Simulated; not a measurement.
Computed with DFT PBE, scalar-relativistic, plane waves, PAW. All cells share a 420 eV cutoff and Γ-centred k meshes spaced about 0.3 Å⁻¹ or finer (0.25 for metals, 2π included). No spin polarisation.

This relaxed Li5Ge2N cell comes from a structure search over trial cells.

```xyz
8
Lattice="4.6787 0.0000 -0.0173 0.0000 2.9510 0.0000 -1.3321 0.0000 8.4554" Properties=species:S:1:pos:R:3 pbc="T T T"
Li    3.4963    0.0000    2.8196
Li   -0.6079    1.4755    7.8357
Li    1.1160    1.4755    3.7270
Li    1.2134    0.0000    6.0515
Li    3.3890    0.0000    0.3800
Ge    3.5065    1.4755    5.2388
Ge    1.0973    0.0000    1.4822
N    -0.1904    1.4755    1.3008
```

Wave vectors count in units of this cell's reciprocal vectors.

**Question.** Does it survive phonon and random-displacement tests?

**Answer.** No. The phonons on a 2×4×1 q mesh of the computed 8-atom cell go imaginary, to 52i cm⁻¹ at q = (-0.50, 0.00, 0.00). (Phonon run: 8×12×4 k mesh, Gaussian smearing of 0.10 eV.) With atoms moved at random and symmetry off, it falls by 57 meV/atom into Cm (No. 8). Conventional cell: a = 9.644 Å, b = 2.969 Å, c = 7.990 Å, β = 93.6°. Around Li on its first site lie 1 N at 2.00 Å, 3 Li at 2.69–2.73 Å, 3 Ge at 2.72–2.88 Å and 4 Li at 2.94–2.97 Å; around Li on its second site lie 1 N at 2.03 Å, 4 Ge at 2.69–2.70 Å and 7 Li at 2.75–2.97 Å; Ge on its first site is surrounded by 8 Li at 2.69–2.76 Å, 2 Li at 2.95–3.09 Å and 2 Ge at 2.97 Å; N is surrounded by 2 Ge at 1.95 Å, 4 Li at 2.00–2.05 Å, 2 N at 2.97 Å and 1 Li at 3.04 Å; 4 more sites not described.

```cif
data_structure
_symmetry_space_group_name_H-M 'Cm'
_symmetry_Int_Tables_number 8
_cell_length_a 9.6439
_cell_length_b 2.9694
_cell_length_c 7.9898
_cell_angle_alpha 90.000
_cell_angle_beta 93.560
_cell_angle_gamma 90.000
_cell_volume 228.36
loop_
_atom_site_label
_atom_site_type_symbol
_atom_site_symmetry_multiplicity
_atom_site_Wyckoff_symbol
_atom_site_fract_x
_atom_site_fract_y
_atom_site_fract_z
_atom_site_occupancy
Li1 Li 2 a 0.26845 0.50000 0.65684 1
Li2 Li 2 a 0.11635 0.50000 0.11054 1
Li3 Li 2 a 0.00285 0.50000 0.53041 1
Li4 Li 2 a 0.40475 0.50000 0.25616 1
Li5 Li 2 a 0.30331 0.00000 0.94303 1
Ge1 Ge 2 a 0.20038 0.00000 0.37802 1
Ge2 Ge 2 a 0.03595 0.00000 0.83871 1
N1 N 2 a 0.16694 0.50000 0.86829 1
```

Phonons of metals hang on the k mesh and the smearing.

Wall time of the runs, where recorded: PBE cell relaxation (2 runs, 8 atoms), 87 s to 1.9 min each on one thread; PBE phonon run, 15 min on 3 threads. They ran on AMD EPYC 9R45 (Zen 5). Launch command of the longest: `dft run input.yaml --threads 3 --pin off --max-ram 7680MiB --backend cpu --events-out ev --progress --plain --runs-dir out`. Each time covers all that its run computed. The hosts were shared, and the program was a development build.
